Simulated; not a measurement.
Method: DFT PBE, scalar-relativistic, plane waves, PAW. Settings: cutoff 420 eV, Γ-centred meshes spaced at most about 0.3 Å⁻¹, and about 0.25 Å⁻¹ or finer for metals (2π included), Gaussian smearing. No spin polarisation.

Temperature and zero-point effects are left out.

Compare these two cells of Be2ZnSO3, each relaxed at this level.

A.

Space group P3m1 (No. 156). a = 2.738 Å, b = 2.738 Å, c = 11.000 Å, α = 90.00°, β = 90.00°, γ = 120.00°
```
atom  site  symmetry       x       y       z
  Be    1b       3m.  0.3333  0.6667  0.0917
  Be    1c       3m.  0.6667  0.3333  0.2918
  Zn    1a       3m.  0.0000  0.0000  0.5269
   S    1b       3m.  0.3333  0.6667  0.8007
   O    1b       3m.  0.3333  0.6667  0.9385
   O    1c       3m.  0.6667  0.3333  0.1360
   O    1a       3m.  0.0000  0.0000  0.3352
```

B.

Space group Cm (No. 8). a = 5.288 Å, b = 6.700 Å, c = 5.703 Å, α = 90.00°, β = 104.35°, γ = 90.00°
```tsv
atom	site	symmetry	x	y	z
Be	4b	1	0.2142	0.7971	0.5477
Zn	2a	m	0.6610	0.0000	0.8805
S	2a	m	0.7808	0.0000	0.2896
O	4b	1	0.5076	0.7807	0.6752
O	2a	m	0.1145	0.0000	0.3842
```

Problem. Which form is favoured at zero pressure, and by what margin per atom?

Solution. B is lower, by 44 meV/atom. A has space group P3m1 (No. 156), 10.2 Å³/atom and no gap on its mesh; B has space group Cm (No. 8), 14.0 Å³/atom and a gap of 2.52 eV. Counting O atoms around Be, S and Zn (those within 1.25 times the shortest such distance or 1.15 times the sum of covalent radii), A has Be 4, Zn 1, S 1 and B has Be 3, Zn 2, S 1. Both come from invented guesses.

Weakly bound directions are ill-defined at this level, which has no dispersion term (P3m1), and this can change margins and order among such cells. Kohn–Sham gaps at this level usually fall short of measured ones. Cells relaxed within their symmetry can be saddle points.
